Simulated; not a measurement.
## MnSnF₆, relaxation

Launch command:

```bash
dft run input.yaml --threads 2 --pin off --max-ram 4096MiB --backend cpu --events-out ev --progress --plain --runs-dir out
```

The input file (plane waves):

```yaml
crystal:
  lattice:
    - [2.676042, 4.690172, -0.047074]
    - [-2.538742, 4.610902, 0.011178]
    - [-0.096502, -3.118409, 4.568208]
  atoms:
    - { symbol: Sn, position: [0.060369, 0.017254, 0.011577] }
    - { symbol: Mn, position: [0.499038, 0.520899, 0.520052] }
    - { symbol: F, position: [0.471137, 0.769483, 0.293718] }
    - { symbol: F, position: [0.077665, 0.422976, 0.292442] }
    - { symbol: F, position: [0.858028, 0.979827, 0.245385] }
    - { symbol: F, position: [0.573298, 0.205004, 0.792581] }
    - { symbol: F, position: [0.969005, 0.525764, 0.717928] }
    - { symbol: F, position: [0.203306, 0.027487, 0.740108] }
kpoints:
  mp_grid: { grid: [4, 4, 4], shift: [0.5, 0.5, 0.0] }
magnetization:
  spin_polarized: true
scf:
  occupations: { method: fermi_dirac }
  lower_state_search: "off"
hamiltonian:
  pseudopotentials: { kind: paw }
  xc: r2scan
  hubbard: { projectors: atomic, sites: [{ species: Mn, l: d, u_eff: 6.42 }] }
basis:
  ecutwfc: 500
  fft_grid_basis: typed
relax:
  max_steps: 60
  cell: { p_target: 0.0 }
output:
  forces: true
  stress: true
  eigenvalues: true
  bader: false
  populations: true
  elf: true
  write_potential: true
  volumetric_format: npy
  dos:
    e_range: [-12, 8]
    de: 0.05
    projected: { site_lists: { F: [F], Mn: [Mn], Sn: [Sn] } }
checkpoint:
  read: saved_state
```

Origin of the cell: a strained cell with displaced atoms, so it need not be a known compound.

The smearing width isn't typed, so it takes its default of 0.1 eV.

The saved state is a converged single point of the same cell, with its larger moments on Mn2 up.

Steps («new basis» is an SCF on plane waves selected anew at the same cell):

```
step  ΔF (meV/atom)  max force component (eV/Å)  P (GPa)  volume (Å³)  SCF iterations   step was
   1            0.0                       3.950   -10.64       110.46              10   accepted
   2         -288.9                       2.228    -4.66       106.25               9   accepted
   3         -344.2                       4.136     6.51       102.78               9   accepted
   4         -425.1                       0.827     2.93       104.41               9   accepted
   5         -438.4                       0.030     1.51       107.97               8   accepted
   6         -441.4                       0.081    -0.20       111.56               7   accepted
   7         -442.7                       0.094    -0.48       113.85               7   accepted
   8         -443.9                       0.077     0.43       116.47               7   accepted
   9         -444.0                       0.004     0.00       117.75               6   accepted
  10         -444.0                       0.006    -0.03       118.16               9   accepted
  11         -444.3                       0.008    -0.06       118.16               7  new basis
  12         -444.3                       0.000     0.00       118.13               6   accepted
  13         -444.3                       0.000     0.00       118.13               5  new basis
```

Step 1, with forces in eV/Å:

```xyz
8
Lattice="2.676 4.690 -0.047 -2.539 4.611 0.011 -0.097 -3.118 4.568" Properties=species:S:1:pos:R:3:forces:R:3 pbc="T T T" step=1
Sn    0.117    0.327    0.050   -0.372   -3.950   -0.228
Mn   -0.037    3.121    2.358    0.590    0.570    0.267
F    -0.721    4.842    1.328   -1.442    0.124   -1.739
F    -0.894    1.403    1.337    0.860    0.485   -0.571
F    -0.215    7.777    1.092   -0.343    1.769   -1.189
F     0.937    1.163    3.596    1.466    2.464    0.524
F     1.189    4.730    3.240   -2.034    1.134    1.272
F     0.403   -1.228    3.372    1.276   -2.595    1.663
```

Step 2, with forces in eV/Å:

```xyz
8
Lattice="2.644 4.567 -0.059 -2.509 4.490 -0.010 -0.087 -3.052 4.578" Properties=species:S:1:pos:R:3:forces:R:3 pbc="T T T" step=2
Sn    0.110    0.162    0.045    0.007   -2.229   -0.410
Mn    0.004    3.075    2.342    0.410   -0.036    0.205
F    -0.754    4.707    1.212   -0.534   -0.125   -0.797
F    -0.812    1.378    1.280    0.462    0.449   -0.136
F    -0.273    7.595    1.036   -0.587    0.715   -0.194
F     0.955    1.264    3.580    0.486    1.394   -0.049
F     1.080    4.664    3.328   -1.156    0.942    0.905
F     0.488   -1.352    3.471    0.913   -1.111    0.477
```

Step 3, with forces in eV/Å:

```xyz
8
Lattice="2.616 4.470 -0.084 -2.452 4.376 -0.072 -0.063 -3.026 4.640" Properties=species:S:1:pos:R:3:forces:R:3 pbc="T T T" step=3
Sn    0.107    0.010    0.023   -1.923    4.136    2.449
Mn    0.103    2.994    2.348    0.096   -0.359   -0.223
F    -0.730    4.521    1.080    0.298   -0.242    0.142
F    -0.714    1.367    1.239    0.169    0.058   -0.221
F    -0.371    7.448    0.987   -1.062   -0.733    0.878
F     0.978    1.347    3.537   -0.106    0.627   -0.192
F     0.995    4.623    3.434    1.902   -3.239   -2.813
F     0.610   -1.472    3.558    0.626   -0.249   -0.020
```

Step 4, with forces in eV/Å:

```xyz
8
Lattice="2.576 4.427 -0.033 -2.463 4.362 -0.039 -0.028 -2.965 4.740" Properties=species:S:1:pos:R:3:forces:R:3 pbc="T T T" step=4
Sn    0.091    0.049    0.053   -0.426    0.827    0.511
Mn    0.126    2.973    2.402    0.001   -0.086   -0.056
F    -0.760    4.456    1.166   -0.228    0.004   -0.222
F    -0.717    1.435    1.219    0.086   -0.221   -0.286
F    -0.581    7.451    1.142   -0.014    0.054   -0.066
F     0.999    1.470    3.636    0.281    0.102    0.194
F     0.943    4.501    3.614    0.368   -0.400   -0.320
F     0.814   -1.485    3.641   -0.068   -0.280    0.246
```

Step 5, with forces in eV/Å:

```xyz
8
Lattice="2.528 4.366 -0.005 -2.493 4.346 -0.009 -0.002 -2.909 4.942" Properties=species:S:1:pos:R:3:forces:R:3 pbc="T T T" step=5
Sn    0.077    0.057    0.070   -0.002   -0.006   -0.010
Mn    0.094    2.959    2.534   -0.003    0.001    0.004
F    -0.824    4.388    1.223   -0.023   -0.003    0.011
F    -0.698    1.450    1.230    0.020   -0.021    0.007
F    -0.702    7.400    1.218    0.007    0.016    0.006
F     1.010    1.530    3.846    0.028    0.000   -0.010
F     0.886    4.466    3.839   -0.027    0.030   -0.001
F     0.887   -1.484    3.848    0.000   -0.017   -0.007
```

Step 6, with forces in eV/Å:

```xyz
8
Lattice="2.563 4.428 -0.008 -2.538 4.414 -0.009 -0.002 -2.954 4.954" Properties=species:S:1:pos:R:3:forces:R:3 pbc="T T T" step=6
Sn    0.078    0.060    0.070    0.015   -0.038    0.038
Mn    0.090    3.002    2.541    0.012   -0.003   -0.017
F    -0.864    4.430    1.230   -0.068   -0.045   -0.050
F    -0.678    1.463    1.237    0.055   -0.004   -0.025
F    -0.732    7.540    1.220   -0.017    0.081   -0.035
F     1.044    1.570    3.849    0.036    0.066    0.019
F     0.857    4.542    3.841   -0.048    0.014    0.029
F     0.911   -1.535    3.853    0.014   -0.071    0.041
```

Step 7, with forces in eV/Å:

```xyz
8
Lattice="2.588 4.483 -0.001 -2.573 4.474 -0.006 0.003 -2.988 4.927" Properties=species:S:1:pos:R:3:forces:R:3 pbc="T T T" step=7
Sn    0.079    0.061    0.070   -0.012   -0.030    0.010
Mn    0.092    3.041    2.531   -0.030    0.022    0.009
F    -0.897    4.456    1.229   -0.064   -0.024   -0.043
F    -0.651    1.482    1.232    0.048   -0.018   -0.032
F    -0.775    7.673    1.231    0.054    0.088   -0.094
F     1.072    1.625    3.830    0.077    0.034    0.061
F     0.828    4.607    3.832   -0.054    0.010    0.021
F     0.946   -1.581    3.830   -0.018   -0.083    0.068
```

Step 8, with forces in eV/Å:

```xyz
8
Lattice="2.633 4.557 0.001 -2.638 4.560 0.000 0.006 -3.037 4.846" Properties=species:S:1:pos:R:3:forces:R:3 pbc="T T T" step=8
Sn    0.080    0.060    0.069   -0.003   -0.006   -0.004
Mn    0.080    3.099    2.493   -0.001    0.000    0.001
F    -0.962    4.488    1.214    0.077   -0.017    0.067
F    -0.609    1.500    1.221   -0.016    0.076    0.061
F    -0.834    7.854    1.212   -0.052   -0.045    0.062
F     1.123    1.711    3.771   -0.075    0.018   -0.066
F     0.770    4.698    3.765    0.015   -0.071   -0.060
F     0.993   -1.654    3.773    0.055    0.045   -0.063
```

Step 13, with forces in eV/Å:

```xyz
8
Lattice="2.656 4.600 -0.001 -2.657 4.601 0.001 0.001 -3.066 4.833" Properties=species:S:1:pos:R:3:forces:R:3 pbc="T T T" step=13
Sn    0.081    0.060    0.069    0.000    0.000    0.000
Mn    0.081    3.128    2.485    0.000    0.000    0.000
F    -0.978    4.508    1.216    0.000    0.000    0.000
F    -0.585    1.520    1.216    0.000    0.000    0.000
F    -0.851    7.954    1.216    0.000    0.000    0.000
F     1.140    1.747    3.754    0.000    0.000    0.000
F     0.747    4.735    3.754    0.000    0.000    0.000
F     1.013   -1.699    3.754    0.000    0.000    0.000
```

```
Free energy lowered by                                  : 444.3 meV/atom
Volume change                                           : 6.95 %
Final pressure                                          : 0.00 GPa
Relaxation steps listed                                 : 13
Site moments at the end (small spheres, which read low) : Mn2 +4.4 μB
Total moment                                            : 5.00 μB
```

Caveats: the magnetic state was chosen at the start cell and may not be the lowest after relaxing.

It ran for 12 min on 2 threads of Arm Neoverse V1 (shared host), peak memory 0.95 GiB, from a saved density.
